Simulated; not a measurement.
**ZnGeAs2: the cell at several levels of theory**

The task here is to estimate one member of a computed series from the others.

Code: an electronic-structure code. PAW datasets, plane waves, zero pressure. Simulation only: spin-unpolarised, and no claim that this is the phase found in nature.

**Starting point**

This is the cell as the run starts from it, not yet at rest; its lengths are not the crystal's.

The symmetry is P3m1 (No. 156, trigonal); conventional cell a = 3.868 Å, c = 6.316 Å, 20.46 Å³ an atom. Zn has 4 As at 2.37 Å; Ge has 4 As at 2.37 Å; As has 3 Ge at 2.37 Å and 1 Zn at 2.37 Å; As has 3 Zn at 2.37 Å and 1 Ge at 2.37 Å.

As a file:

```
CELL_PARAMETERS angstrom
3.86774 0.00000 0.00000
-1.93387 3.34956 0.00000
0.00000 0.00000 6.31603
ATOMIC_POSITIONS crystal
Zn 0.33333 0.66667 0.00000
Ge 0.66667 0.33333 0.50000
As 0.33333 0.66667 0.37500
As 0.66667 0.33333 0.87500
```

The first run:

File input.yaml:

```yaml
crystal:
  lattice:
    - [3.8677443039, 0.0, 0.0]
    - [-1.9338721519, 3.3495648225, 0.0]
    - [0.0, 0.0, 6.3160264482]
  atoms:
    - { symbol: Zn, position: [0.3333333333, 0.6666666667, 0.0] }
    - { symbol: Ge, position: [0.6666666667, 0.3333333333, 0.5] }
    - { symbol: As, position: [0.3333333333, 0.6666666667, 0.375] }
    - { symbol: As, position: [0.6666666667, 0.3333333333, 0.875] }
kpoints:
  mp_grid: { grid: [12, 12, 4] }
hamiltonian:
  xc: pbe
scf:
  occupations: { method: fermi_dirac, width: 0.02 }
relax:
  f_tol: 0.005
  cell: {}
```

Steps of the session up to this table: Relaxing with PBE; r2SCAN: cell and atoms; Relaxation with PBEsol; LDA: cell and atoms; Relaxation with HSE06.

One table of the session follows, with a row left open; its other results are not shown here.

| level | a (Å) | c (Å) | volume (Å³/atom) |
| --- | --- | --- | --- |
| PBE | 4.058 | 6.653 | 23.717 |
| r2SCAN | 4.006 | 6.571 | 22.832 |
| PBEsol | ? | ? | ? |
| LDA | 3.952 | 6.472 | 21.888 |
| HSE06 | 4.025 | 6.581 | 23.083 |

**Question.** Estimate the row for PBEsol.

As computed: a (Å): 3.993; c (Å): 6.538; volume (Å³/atom): 22.569. In the column «a (Å)» it lies between LDA (3.952) and r2SCAN (4.006).

The volume runs from LDA (least) to PBE (most), a spread of 8.4 %, or 2.7 % in length if all axes shared it alike. The meshes differ: PBE 12×12×4, r2SCAN 6×6×4, PBEsol 6×6×4, LDA 6×6×4, HSE06 6×6×2.

To keep in mind: Warnings in the runs' records: filled band counts differ across k points.

Wall-clock times with 4 atoms in the input: LDA relaxation, 22 s; PBEsol relaxation, 24 s; r2SCAN relaxation, 72 s; PBE relaxation, 2.1 min; HSE06 relaxation, 6.6 min. They ran on 2 threads (processor not recorded). The times give a sense of scale, and aren't a controlled comparison. The program was a development build.
